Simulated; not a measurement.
# WO2: reading a single point

```
W O
1.0
     4.73086    0.00000    0.00000
     0.00000    4.73086    0.00000
     0.00000    0.00000    3.10984
W O
2 4
Cartesian
  0.0000 0.0000 0.0000
  2.3654 2.3654 1.5549
  1.4382 1.4382 0.0000
  3.2927 3.2927 0.0000
  3.8036 0.9272 1.5549
  0.9272 3.8036 1.5549
```

Method: r2SCAN, with U_eff = 3.74 eV on W d (all-electron-ortho-atomic projectors), spin-orbit coupling; PAW, plane waves to 500 eV, 4×4×6 Γ-centred mesh, fermi-dirac occupations (width 0.0187 eV), atoms fixed.

The state carries no moments; the state need not be the lowest.

- Charges: Bader charges in e: W +2.55, O -1.27. In the mean W gives up most and O takes most.
- Stress: The pressure is 2.9 GPa (compression positive), so with the atoms held at these fractions the cell would first expand; the forces are large, so a full relaxation may end otherwise. The principal stresses -2.7, -2.7, 13.9 GPa differ, so its shape would change too.
- Band edges: Within 0.7 eV of the edges, the states project mainly on W d (76 %) and O p (22 %) below the gap and on W d (88 %) above it.
- Forces: The largest is on O4 (and as large on other atoms): 1.05 eV/Å, components (0.74, 0.74, 0.00). It makes 0° with the line to a nearest neighbour, W1 at 2.03 Å, pointing towards it.
- Electronic structure: The gap is 0.92 eV, indirect (the least direct gap found is 1.16 eV).

Origin: a known structure type with other elements, at an estimated volume, so it need not be a known compound. Caveats: started without moments under time reversal, so no moment could form.

Cost: the run behind this (6 atoms in its input) took 2 min on 2 threads (processor not recorded). The program was a development build.
